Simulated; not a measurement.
A crystal relaxed with r2SCAN has space group I-42m (No. 121) and a = 6.000 Å, c = 11.967 Å.

| atom | site | x | y | z |
| --- | --- | --- | --- | --- |
| P | 2a | 0.0000 | 0.0000 | 0.0000 |
| Xx | 8i | 0.2695 | 0.2695 | 0.3820 |
| Sb | 4d | 0.5000 | 0.0000 | 0.2500 |
| Sb | 2b | 0.5000 | 0.5000 | 0.0000 |

r2SCAN gives an indirect gap of 1.39 eV, from Γ to M; the least direct gap is 1.40 eV at Γ. Least and direct gap differ so little that the kind isn't settled. A second conduction valley, at Γ, lies only 13 meV higher, so their order isn't settled. With HSE06 the valence top lies at Γ and the conduction bottom at M, 1.666 eV higher; the smallest vertical gap, at Γ, is 1.670 eV. Least and direct gap differ so little that the kind isn't settled. A second conduction valley, at Γ, lies only 4 meV higher, so their order isn't settled. With PBE the gap is 1.09 eV and direct, at Γ. A second conduction valley, at M, lies only 21 meV higher, so their order isn't settled. Meshes: r2SCAN 6×6×6, HSE06 4×4×4, PBE 6×6×6. r2SCAN's ε∞ is 9.7 along all three axes, to this precision.

Question: Which element is Xx?
A. In
B. Tl
C. B
D. Al

Answer: D. Xx is Al: Al4Sb3P as one 8-atom ordering (I-42m) on the zincblende lattice. Around P lie 4 Al at 2.41 Å; around Al lie 1 P at 2.41 Å and 3 Sb at 2.65–2.69 Å; around Sb lie 4 Al at 2.65 Å; around Sb lie 4 Al at 2.69 Å.

No spin polarisation and no zero-point or thermal motion; the cell was built from a prototype and may be hypothetical.

Spin-orbit coupling is left out, which matters wherever the heavy atoms make up the band edges.

For a response run the program warns that the ground state's bands aren't all converged, so ε∞ carries an extra error.

Timing: 7 timed runs behind this (inputs of 8 atoms) needed 19 s to 2.8 min of wall time each (median 56 s), on 2 threads of AMD EPYC 7R13 (Zen 3), plus one NVIDIA H100 GPU for 3 of the runs. Among them: r2SCAN single point, 19 s on 2 threads; PBE band structure, 21 s on 2 threads; PBE relaxation, 44 s on 2 threads; r2SCAN relaxation, 71 s on 2 threads; HSE06 single point, 75 s on one NVIDIA H100 GPU, with 2 threads. The times give a sense of scale, and aren't a controlled comparison. The hosts were shared, so the times are rough. The program was a development build.
